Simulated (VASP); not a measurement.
Crystal: CdO.

```
Cd O
1.0
     3.39914    0.00000    0.00000
     0.00000    3.39914    0.00000
     0.00000    0.00000    4.75477
Cd O
2 2
Cartesian
  0.0000 0.0000 0.0000
  1.6996 1.6996 2.3774
  1.6996 1.6996 0.0000
  0.0000 0.0000 2.3774
```

The cell was built by a generator and isn't the measured one.

Program: VASP 6.6.1. Alike in all runs: potentials or basis VASP PAW PBE potentials, release 64 (Cd, O); cell as given; cutoff (eV) 520; smearing gaussian 0.02 eV. Hardware: 4 MPI ranks on Intel(R) Xeon(R) 6975P-C (Granite Rapids), on a shared host.

Q: Order these runs on this cell by their wall time, lowest first.
A. task band structure; level PBE; spin non-collinear, zero start, SOC; k mesh 7 × 7 × 5
B. task band structure; level PBE; spin off; k mesh 7 × 7 × 5
C. task electrostatic potential; level PBE; spin off; k mesh 7 × 7 × 5
D. task band structure; level PBE0; spin off; k mesh 5 × 5 × 4; grid for exact exchange (PRECFOCK) Normal; exchange at q = 0 truncated

A: C (8.7 s), B (21 s), A (82 s), D (2300 s).
